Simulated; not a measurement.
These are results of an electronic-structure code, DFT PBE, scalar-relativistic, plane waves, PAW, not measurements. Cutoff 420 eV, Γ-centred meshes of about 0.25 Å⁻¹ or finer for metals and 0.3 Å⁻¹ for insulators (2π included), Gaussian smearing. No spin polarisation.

These are static total energies at zero pressure.

Compare these two cells of GaAs3, each relaxed at this level.

A.

```cif
data_structure
_symmetry_space_group_name_H-M 'R3m:H'
_symmetry_Int_Tables_number 160
_cell_length_a 3.9327
_cell_length_b 3.9327
_cell_length_c 21.2688
_cell_angle_alpha 90.000
_cell_angle_beta 90.000
_cell_angle_gamma 120.000
_cell_volume 284.88
loop_
_atom_site_label
_atom_site_type_symbol
_atom_site_symmetry_multiplicity
_atom_site_Wyckoff_symbol
_atom_site_fract_x
_atom_site_fract_y
_atom_site_fract_z
_atom_site_occupancy
Ga1 Ga 3 a 0.33333 0.66667 0.05169 1
As1 As 3 a 0.33333 0.66667 0.17282 1
As2 As 3 a 0.00000 0.00000 0.00810 1
As3 As 3 a 0.00000 0.00000 0.23072 1
```

B.

```cif
data_structure
_symmetry_space_group_name_H-M 'Im-3m'
_symmetry_Int_Tables_number 229
_cell_length_a 5.4259
_cell_length_b 5.4259
_cell_length_c 5.4259
_cell_angle_alpha 90.000
_cell_angle_beta 90.000
_cell_angle_gamma 90.000
_cell_volume 159.74
loop_
_atom_site_label
_atom_site_type_symbol
_atom_site_symmetry_multiplicity
_atom_site_Wyckoff_symbol
_atom_site_fract_x
_atom_site_fract_y
_atom_site_fract_z
_atom_site_occupancy
Ga1 Ga 2 a 0.00000 0.00000 0.00000 1
As1 As 6 b 0.50000 0.00000 0.00000 1
```

**Question.** Which is lower in energy, and by how much?

**Answer.** A is lower, by 78 meV/atom. A has space group R3m (No. 160), 23.7 Å³/atom and a gap of 0.30 eV on its mesh; B has space group Im-3m (No. 229), 20.0 Å³/atom and no gap. Counting As atoms around Ga (those within 1.25 times the shortest such distance or 1.15 times the sum of covalent radii), A has Ga 4 and B has Ga 6. A holds As–As nets (shortest 2.58 Å); in B the shortest As–As distance is 2.71 Å, near bonding range too. In A, around Ga lie 4 As at 2.45–2.58 Å; As on its first site has 1 Ga at 2.58 Å and 3 As at 2.58 Å; As on its second site is surrounded by 3 Ga at 2.45 Å; 1 more site not described. In B, Ga is surrounded by 6 As at 2.71 Å; around As lie 2 Ga at 2.71 Å and 4 As at 2.71 Å. Both come from trial cells of a structure search, whose lowest cell (P3m1, 22.9 Å³/atom) lies 45 meV/atom below the lower of the two.

Weakly bound directions are ill-defined at this level, which has no dispersion term (R3m), and this can change margins and order among such cells. Kohn–Sham gaps at this level usually fall short of measured ones. Small gaps are read on the mesh alone, and bands can cross between its points. Cells relaxed within their symmetry can be saddle points. Some candidate types were left out of the draw beforehand, so a known form may be missing.

The preference for A follows from electron counting. Its arsenic net resembles a layer of grey arsenic, in which each atom forms three bonds and keeps a lone pair. Half of these atoms point that pair at Ga, which already has three shorter bonds to As; the longer fourth contact is best read as a weaker, dative bond. Every octet is then filled, which accounts for the gap.

B is an ordered simple cubic arrangement, with too few valence electrons for a two-centre bond along each contact. Its p electrons are shared along straight chains, giving long, equal distances and a metal. Elemental arsenic avoids this arrangement at ambient pressure through a Peierls-type distortion, but adopts it under compression. The smaller volume of B suggests that pressure would likewise narrow its deficit relative to A.

The ordering doesn't make A the ground state, since the search found a lower cell. Nor does it show that GaAs3 can exist: the relevant test is against GaAs plus elemental arsenic, the combination expected from the known phase diagram.

Cost: 3 of the runs behind this (PBE cell relaxation; inputs of 4 to 8 atoms) took 33 s to 9.6 min of wall time each, on one thread of Arm Neoverse V2. Launch command: `dft run input.yaml --threads 1 --pin off --max-ram 2560MiB --backend cpu --events-out ev --progress --plain --runs-dir out`. The hosts were shared, and the program was a development build.
